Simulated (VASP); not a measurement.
**MgF2 in VASP: how settings move the PBEsol single point**

The PBEsol single point of MgF2 (fluorite) is repeated with altered inputs. Which of them can be trusted? This is a trial cell built on a prototype, not taken from a measured structure, and it needn't be the compound's ground state.

The runs shown are made with VASP 6.6.1. PAW datasets, plane waves. (Calculated; spin-unpolarised; the phase may be known or hypothetical.)

## (1) Starting point

The cell comes from an earlier relaxation with r2SCAN in another program.

It is cubic, Fm-3m (No. 225); conventional cell a = 4.923 Å, 9.94 Å³ an atom. Near Mg stand 8 F at 2.13 Å; near F stand 4 Mg at 2.13 Å.

As a file:

```xyz
3
Lattice="0.0000 2.4613 2.4613 2.4613 0.0000 2.4613 2.4613 2.4613 0.0000" Properties=species:S:1:pos:R:3 pbc="T T T"
Mg    0.0000    0.0000    0.0000
F     1.2307    1.2307    1.2307
F     3.6920    3.6920    3.6920
```

## (2) Reference

The input, INCAR:

```
ENCUT = 520.000000
SIGMA = 0.010000
EDIFF = 1.00e-07
GGA = PS
PREC = Accurate
IBRION = -1
ISIF = 2
ISMEAR = 0
NBANDS = 15
NELM = 120
NSW = 0
LASPH = .TRUE.
LCHARG = .FALSE.
LWAVE = .FALSE.
LREAL = .FALSE.
```

The input, KPOINTS:

```
KPOINTS created by Atomic Simulation Environment
0
Gamma
10 10 10
0 0 0
```

The input, POSCAR:

```
Mg F
 1.0000000000000000
    -0.0000000000000000    2.4613375093238576    2.4613375093238576
     2.4613375093238576    0.0000000000000000    2.4613375093238576
     2.4613375093238576    2.4613375093238576    0.0000000000000000
 Mg  F
   1   2
Cartesian
 -0.0000000000000000  0.0000000000000000  0.0000000000000000
  1.2306687546619288  1.2306687546619288  1.2306687546619288
  3.6920062639857858  3.6920062639857858  3.6920062639857858
```

A file KPOINTS_OPT adds named points for the levels; it doesn't enter the self-consistent loop.

Potentials: the recommended PBE PAW datasets, 16 valence electrons.

Run with:

```console
$ mpirun -np 1 vasp_std
```

The closing lines of the self-consistent loop in OSZICAR:

```text
DAV:  11    -0.158885607496E+02   -0.21447E-05   -0.87450E-06  1704   0.258E-02    0.300E-03
DAV:  12    -0.158885610605E+02   -0.31081E-06   -0.64987E-07  1592   0.662E-03    0.766E-04
DAV:  13    -0.158885610260E+02    0.34420E-07   -0.13683E-07  1412   0.361E-03
   1 F= -.15888561E+02 E0= -.15888561E+02  d E =-.123240E-62
```

It took 29 s on 1 MPI rank of Intel Xeon Platinum 8488C, shared host; peak memory 0.18 GiB.

It gives: energy (σ→0) -15.8886 eV, pressure 0.09 GPa, gap on the mesh 6.28 eV.

## (3) Altered input 1

INCAR: that of step 2 with these lines changed.

```diff
@@ -1,2 +1 @@
-ENCUT = 520.000000
 SIGMA = 0.010000
@@ -15 +14,4 @@
 LREAL = .FALSE.
+ALGO = Damped
+TIME = 0.2
+ENCUT = 250
```

KPOINTS is that of step 2.

POSCAR is that of step 2.

Run with:

```console
$ mpirun -np 1 vasp_std
```

Standard output, without the iteration lines:

```text
POSCAR found type information on POSCAR MgF
 POSCAR found :  2 types and       3 ions
 -----------------------------------------------------------------------------
|                                                                             |
|                                                                             |
|     You enforced a specific xc type in the INCAR file but a different       |
|     I HOPE YOU KNOW WHAT YOU ARE DOING!                                     |
|                                                                             |
 -----------------------------------------------------------------------------

 LDA part: xc-table for (Slater+PW92), standard interpolation
 POSCAR, INCAR and KPOINTS ok, starting setup
 FFT: planning ... GRIDC
 FFT: planning ... GRID_SOFT
 FFT: planning ... GRID
 WAVECAR not read
 entering main loop
 final diagonalization occupied
```

OSZICAR:

```text
N       E                     dE             d eps       ncg     rms           ort
DAV:   1     0.407967050765E+02    0.40797E+02   -0.62929E+03   705   0.585E+02
DAV:   2    -0.153890402245E+02   -0.56186E+02   -0.53974E+02   705   0.185E+02
DAV:   3    -0.171261027242E+02   -0.17371E+01   -0.17257E+01   705   0.312E+01
DAV:   4    -0.171732321558E+02   -0.47129E-01   -0.47061E-01   705   0.499E+00
DAV:   5    -0.171746149679E+02   -0.13828E-02   -0.13821E-02   705   0.800E-01
SDA:   6    -0.165133647169E+02    0.66125E+00   -0.27327E-01   705   0.137E+00   0.000E+00
DMP:   7    -0.165366758866E+02   -0.23311E-01   -0.23942E-01   705   0.697E-01   0.963E-01
DMP:   8    -0.165551715887E+02   -0.18496E-01   -0.12138E-01   705   0.270E-01   0.649E-01
DMP:   9    -0.165641015962E+02   -0.89300E-02   -0.57284E-02   705   0.139E-01   0.283E-01
DMP:  10    -0.165684630313E+02   -0.43614E-02   -0.32847E-02   705   0.873E-02   0.148E-01
DMP:  11    -0.165710094695E+02   -0.25464E-02   -0.17408E-02   705   0.404E-02   0.897E-02
DMP:  12    -0.165722728332E+02   -0.12634E-02   -0.66256E-03   705   0.129E-02   0.390E-02
DMP:  13    -0.165726972110E+02   -0.42438E-03   -0.19396E-03   705   0.494E-03   0.916E-03
DMP:  14    -0.165728069433E+02   -0.10973E-03   -0.85873E-04   705   0.365E-03   0.123E-03
DMP:  15    -0.165728623363E+02   -0.55393E-04   -0.61454E-04   705   0.242E-03   0.126E-03
DMP:  16    -0.165729047443E+02   -0.42408E-04   -0.35266E-04   705   0.114E-03   0.120E-03
DMP:  17    -0.165729277620E+02   -0.23018E-04   -0.16380E-04   705   0.524E-04   0.567E-04
DMP:  18    -0.165729385005E+02   -0.10738E-04   -0.98413E-05   705   0.351E-04   0.271E-04
DMP:  19    -0.165729460177E+02   -0.75172E-05   -0.76479E-05   705   0.245E-04   0.264E-04
DMP:  20    -0.165729521955E+02   -0.61778E-05   -0.50136E-05   705   0.129E-04   0.234E-04
DMP:  21    -0.165729561007E+02   -0.39052E-05   -0.24639E-05   705   0.522E-05   0.137E-04
DMP:  22    -0.165729579192E+02   -0.18185E-05   -0.10283E-05   705   0.220E-05   0.566E-05
DMP:  23    -0.165729586590E+02   -0.73982E-06   -0.48912E-06   705   0.129E-05   0.223E-05
DMP:  24    -0.165729590129E+02   -0.35391E-06   -0.27317E-06   705   0.740E-06   0.120E-05
DMP:  25    -0.165729591986E+02   -0.18568E-06   -0.13019E-06   705   0.309E-06   0.658E-06
DMP:  26    -0.165729592710E+02   -0.72343E-07   -0.43560E-07   705   0.100E-06   0.227E-06
   1 F= -.16572959E+02 E0= -.16572959E+02  d E =-.160422E-30
```

From OUTCAR:

```text
k-points           NKPTS =     47   k-points in BZ     NKDIM =     47   number of bands    NBANDS=     15

   NELECT =      16.0000    total number of electrons

   dimension x,y,z NGX =    18 NGY =   18 NGZ =   18
   dimension x,y,z NGXF=    36 NGYF=   36 NGZF=   36

  energy-cutoff  :      250.00
  volume of cell :       29.82
      direct lattice vectors                 reciprocal lattice vectors
     0.000000000  2.461337509  2.461337509    -0.203141584  0.203141584  0.203141584
     2.461337509  0.000000000  2.461337509     0.203141584 -0.203141584  0.203141584
     2.461337509  2.461337509  0.000000000     0.203141584  0.203141584 -0.203141584

 k-points in reciprocal lattice and weights: KPOINTS created by Atomic Simulation Env
   0.00000000  0.00000000  0.00000000       0.001
   0.10000000  0.00000000  0.00000000       0.008
   0.20000000  0.00000000  0.00000000       0.008
   0.30000000  0.00000000  0.00000000       0.008
   0.40000000  0.00000000  0.00000000       0.008
   0.50000000  0.00000000  0.00000000       0.004
   0.10000000  0.10000000  0.00000000       0.006
   0.20000000  0.10000000  0.00000000       0.024
[... 39 more k-points ...]

 E-fermi :  -0.0786

 k-point     1 :       0.0000    0.0000    0.0000
  band No.  band energies     occupation
      1     -21.9678      2.00000
      2     -20.0353      2.00000
      3      -3.0875      2.00000
      4      -3.0874      2.00000
      5      -3.0874      2.00000
      6      -1.1438      2.00000
      7      -1.1437      2.00000
      8      -1.1437      2.00000
      9       6.2678      0.00000
     10      15.0074      0.00000
     11      15.0074      0.00000
     12      15.0074      0.00000
     13      18.5552      0.00000
     14      18.5552      0.00000
     15      21.7579      0.00000

 k-point     2 :       0.1000    0.0000    0.0000
  band No.  band energies     occupation
      1     -21.8205      2.00000
      2     -20.0738      2.00000
      3      -3.0795      2.00000
      4      -3.0505      2.00000
      5      -3.0504      2.00000
      6      -1.1108      2.00000
      7      -0.9886      2.00000
      8      -0.9886      2.00000
      9       6.6973      0.00000
     10      14.6780      0.00000
     11      15.1810      0.00000
     12      15.1810      0.00000
     13      18.6079      0.00000
     14      18.6079      0.00000
     15      22.3508      0.00000

 k-point     3 :       0.2000    0.0000    0.0000
  band No.  band energies     occupation
      1     -21.7024      2.00000
      2     -20.2240      2.00000
      3      -3.2226      2.00000
      4      -2.9445      2.00000
      5      -2.9445      2.00000
      6      -1.7005      2.00000
      7      -1.2398      2.00000
      8      -1.2397      2.00000
      9       7.6343      0.00000
     10      13.9869      0.00000
     11      15.6763      0.00000
     12      15.6763      0.00000
     13      18.7011      0.00000
     14      18.7011      0.00000
     15      23.1408      0.00000

[... the tables of k-points 4 to 47 left out ...]

  Total      -34.4424991    -34.4424991    -34.4424991      0.0000000      0.0000000      0.0000000
  in kB    -1850.3834372  -1850.3834372  -1850.3834372      0.0000000      0.0000000      0.0000000
  external PRESSURE =   -1850.3834372 kB  Pullay stress =       0.0000000 kB

 POSITION                                       TOTAL-FORCE (eV/Angst)
 -----------------------------------------------------------------------------------
      0.00000      0.00000      0.00000        -0.000000     -0.000000      0.000000
      1.23067      1.23067      1.23067        -0.000000      0.000000     -0.000000
      3.69201      3.69201      3.69201         0.000000     -0.000000      0.000000
 -----------------------------------------------------------------------------------
    total drift:                                0.000000      0.000000      0.000000

  FREE ENERGIE OF THE ION-ELECTRON SYSTEM (eV)
  ---------------------------------------------------
  free  energy   TOTEN  =       -16.5729592710 eV

  energy  without entropy=      -16.5729592710  energy(sigma->0) =      -16.57295927
```

Wall time 11 s (1 MPI rank of Intel Xeon Platinum 8488C, shared host); peak memory 0.12 GiB.

Changed: ALGO = Damped, TIME = 0.2, ENCUT = 250. VASP runs to the end. Against the reference the energy moves by -228.1 meV/atom; the pressure goes from 0.1 to -185.0 GPa, the gap on the mesh goes from 6.28 to 6.42 eV. These settings are too coarse to quote the result as the crystal's.

## (4) Altered input 2

INCAR: that of step 2 with these lines changed.

```diff
@@ -8,3 +8,2 @@
 ISMEAR = 0
-NBANDS = 15
 NELM = 120
@@ -15 +14,4 @@
 LREAL = .FALSE.
+IVDW = 12
+ISYM = 3
+NBANDS = 32
```

KPOINTS is that of step 2.

POSCAR is that of step 2.

Run with:

```console
$ mpirun -np 1 vasp_std
```

Printed to the terminal (iteration lines stand in OSZICAR):

```text
POSCAR found type information on POSCAR MgF
 POSCAR found :  2 types and       3 ions
 -----------------------------------------------------------------------------
|                                                                             |
|                                                                             |
|     You enforced a specific xc type in the INCAR file but a different       |
|     I HOPE YOU KNOW WHAT YOU ARE DOING!                                     |
|                                                                             |
 -----------------------------------------------------------------------------

 LDA part: xc-table for (Slater+PW92), standard interpolation
 POSCAR, INCAR and KPOINTS ok, starting setup
 FFT: planning ... GRIDC
 FFT: planning ... GRID_SOFT
 FFT: planning ... GRID
 WAVECAR not read
 entering main loop
|                     _     ____    _    _    _____     _                     |
|                    | |   | |_) | | |  | | | |  __    | |                    |
|                    |_|   |  _ <  | |  | | | | |_ |   |_|                    |
|                     _    | |_) | | |__| | | |__| |    _                     |
|                                                                             |
|                                                                             |
|     internal error in CHECK_FULL_KPOINTS: KPOINTS_FULL not properly         |
|     initialised                                                             |
|                                                                             |
|     If you are not a developer, you should not encounter this problem.      |
|     Please submit a bug report.                                             |
|                                                                             |
 -----------------------------------------------------------------------------

1
```

OSZICAR:

```text
N       E                     dE             d eps       ncg     rms          rms(c)
DAV:   1     0.795821608984E+02    0.79582E+02   -0.74716E+03  3232   0.471E+02
DAV:   2    -0.147067861355E+02   -0.94289E+02   -0.89877E+02  3672   0.160E+02
DAV:   3    -0.170263392786E+02   -0.23196E+01   -0.23093E+01  3768   0.206E+01
DAV:   4    -0.170326520345E+02   -0.63128E-02   -0.63125E-02  3656   0.118E+00
DAV:   5    -0.170326731119E+02   -0.21077E-04   -0.21077E-04  3800   0.644E-02
```

Run time: 17 s. Hardware: 1 MPI rank of Intel Xeon Platinum 8488C, shared host; peak memory 0.15 GiB.

Changed: IVDW = 12, ISYM = 3, NBANDS = 32. VASP stops with an error.

## (5) Altered input 3

INCAR: that of step 2 with these lines changed.

```diff
@@ -9,3 +9,2 @@
 NBANDS = 15
-NELM = 120
 NSW = 0
@@ -15 +14,3 @@
 LREAL = .FALSE.
+NELMIN = 8
+NELM = 94
```

The input, KPOINTS:

```
KPOINTS created by Atomic Simulation Environment
0
Monkhorst-Pack
10 10 10
0 0 0
```

POSCAR is that of step 2.

Run with:

```console
$ mpirun -np 1 vasp_std
```

Printed to the terminal (iteration lines stand in OSZICAR):

```text
POSCAR found type information on POSCAR MgF
 POSCAR found :  2 types and       3 ions
 -----------------------------------------------------------------------------
|                                                                             |
|                                                                             |
|     You enforced a specific xc type in the INCAR file but a different       |
|     I HOPE YOU KNOW WHAT YOU ARE DOING!                                     |
|                                                                             |
 -----------------------------------------------------------------------------

 LDA part: xc-table for (Slater+PW92), standard interpolation
 POSCAR, INCAR and KPOINTS ok, starting setup
 FFT: planning ... GRIDC
 FFT: planning ... GRID_SOFT
 FFT: planning ... GRID
 WAVECAR not read
 entering main loop
```

OSZICAR:

```text
N       E                     dE             d eps       ncg     rms          rms(c)
DAV:   1     0.558957709279E+02    0.55896E+02   -0.91193E+03  3764   0.999E+02
DAV:   2    -0.151545230842E+02   -0.71050E+02   -0.67185E+02  4232   0.226E+02
DAV:   3    -0.170265443361E+02   -0.18720E+01   -0.18692E+01  3972   0.334E+01
DAV:   4    -0.170326334201E+02   -0.60891E-02   -0.60890E-02  4175   0.222E+00
DAV:   5    -0.170326581175E+02   -0.24697E-04   -0.24697E-04  4014   0.137E-01    0.633E+00
DAV:   6    -0.159082051792E+02    0.11245E+01   -0.24967E+00  3888   0.151E+01    0.199E+00
DAV:   7    -0.158899592941E+02    0.18246E-01   -0.36949E-02  3762   0.162E+00    0.127E+00
DAV:   8    -0.158883275422E+02    0.16318E-02   -0.22141E-02  3608   0.179E+00    0.179E-01
DAV:   9    -0.158883702428E+02   -0.42701E-04   -0.14832E-03  4357   0.363E-01    0.658E-02
DAV:  10    -0.158885445462E+02   -0.17430E-03   -0.19840E-04  3741   0.138E-01    0.104E-02
DAV:  11    -0.158885469253E+02   -0.23791E-05   -0.74623E-06  4084   0.236E-02    0.287E-03
DAV:  12    -0.158885472195E+02   -0.29420E-06   -0.62256E-07  3783   0.641E-03    0.724E-04
DAV:  13    -0.158885472262E+02   -0.66784E-08   -0.12635E-07  3296   0.345E-03
   1 F= -.15888547E+02 E0= -.15888547E+02  d E =-.271551E-93
```

From OUTCAR:

```text
k-points           NKPTS =    110   k-points in BZ     NKDIM =    110   number of bands    NBANDS=     15

   NELECT =      16.0000    total number of electrons

   dimension x,y,z NGX =    28 NGY =   28 NGZ =   28
   dimension x,y,z NGXF=    56 NGYF=   56 NGZF=   56

  energy-cutoff  :      520.00
  volume of cell :       29.82
      direct lattice vectors                 reciprocal lattice vectors
     0.000000000  2.461337509  2.461337509    -0.203141584  0.203141584  0.203141584
     2.461337509  0.000000000  2.461337509     0.203141584 -0.203141584  0.203141584
     2.461337509  2.461337509  0.000000000     0.203141584  0.203141584 -0.203141584

 k-points in reciprocal lattice and weights: KPOINTS created by Atomic Simulation Env
   0.05000000  0.05000000  0.05000000       0.002
   0.15000000  0.05000000  0.05000000       0.006
   0.25000000  0.05000000  0.05000000       0.006
   0.35000000  0.05000000  0.05000000       0.006
   0.45000000  0.05000000  0.05000000       0.006
  -0.45000000  0.05000000  0.05000000       0.006
  -0.35000000  0.05000000  0.05000000       0.006
  -0.25000000  0.05000000  0.05000000       0.006
[... 102 more k-points ...]

 E-fermi :   0.2478

 k-point     1 :       0.0500    0.0500    0.0500
  band No.  band energies     occupation
      1     -21.2416      2.00000
      2     -19.2514      2.00000
      3      -2.6468      2.00000
      4      -2.6388      2.00000
      5      -2.6388      2.00000
      6      -0.6114      2.00000
      7      -0.5766      2.00000
      8      -0.5766      2.00000
      9       6.5013      0.00000
     10      14.8344      0.00000
     11      14.9699      0.00000
     12      14.9699      0.00000
     13      18.4498      0.00000
     14      18.4498      0.00000
     15      21.7793      0.00000

 k-point     2 :       0.1500    0.0500    0.0500
  band No.  band energies     occupation
      1     -21.1710      2.00000
      2     -19.3126      2.00000
      3      -2.7219      2.00000
      4      -2.5801      2.00000
      5      -2.5358      2.00000
      6      -0.9271      2.00000
      7      -0.7415      2.00000
      8      -0.5514      2.00000
      9       6.9682      0.00000
     10      14.4077      0.00000
     11      15.1703      0.00000
     12      15.2368      0.00000
     13      18.4033      0.00000
     14      18.5730      0.00000
     15      22.4934      0.00000

 k-point     3 :       0.2500    0.0500    0.0500
  band No.  band energies     occupation
      1     -21.0027      2.00000
      2     -19.4602      2.00000
      3      -2.7666      2.00000
      4      -2.4800      2.00000
      5      -2.3732      2.00000
      6      -1.4386      2.00000
      7      -1.0253      2.00000
      8      -0.6953      2.00000
      9       7.9614      0.00000
     10      13.7370      0.00000
     11      15.6966      0.00000
     12      15.7546      0.00000
     13      18.4028      0.00000
     14      18.6665      0.00000
     15      23.0172      0.00000

[... the tables of k-points 4 to 110 left out ...]

  Total        0.0171847      0.0171847      0.0171847     -0.0000000     -0.0000000     -0.0000000
  in kB        0.9232283      0.9232283      0.9232283     -0.0000000     -0.0000000     -0.0000000
  external PRESSURE =       0.9232283 kB  Pullay stress =       0.0000000 kB

 POSITION                                       TOTAL-FORCE (eV/Angst)
 -----------------------------------------------------------------------------------
      0.00000      0.00000      0.00000         0.000000      0.000000     -0.000000
      1.23067      1.23067      1.23067         0.000000      0.000000      0.000000
      3.69201      3.69201      3.69201        -0.000000     -0.000000     -0.000000
 -----------------------------------------------------------------------------------
    total drift:                                0.000000      0.000000      0.000000

  FREE ENERGIE OF THE ION-ELECTRON SYSTEM (eV)
  ---------------------------------------------------
  free  energy   TOTEN  =       -15.8885472262 eV

  energy  without entropy=      -15.8885472262  energy(sigma->0) =      -15.88854723
```

It took 47 s on 1 MPI rank of Intel Xeon Platinum 8488C, shared host; peak memory 0.19 GiB.

Changed: NELMIN = 8, NELM = 94, shifted mesh. The run ends normally. Against the reference the energy moves by less than 0.1 meV/atom; the gap on the mesh goes from 6.28 to 6.40 eV.

## (6) Side by side

| run | changed | ending | energy change (meV/atom) | pressure (GPa) | gap on the mesh (eV; negative: overlap) | electronic steps | time | usable |
| --- | --- | --- | --- | --- | --- | --- | --- | --- |
| ref. | – | converged | 0 | 0.1 | 6.28 | 13 | 29 s | yes |
| 1 | ALGO = Damped, TIME = 0.2, ENCUT = 250 | converged | -228.1 | -185.0 | 6.42 | 26 | 11 s | no |
| 2 | IVDW = 12, ISYM = 3, NBANDS = 32 | crashed | – | – | – | 5 | 17 s | no |
| 3 | NELMIN = 8, NELM = 94, shifted mesh | converged | 0.0 | 0.1 | 6.40 | 13 | 47 s | yes |

What this shows: Of 3 altered inputs, 1 gave no result, 1 ended normally on a faulty or unsound input, 1 gave usable results.
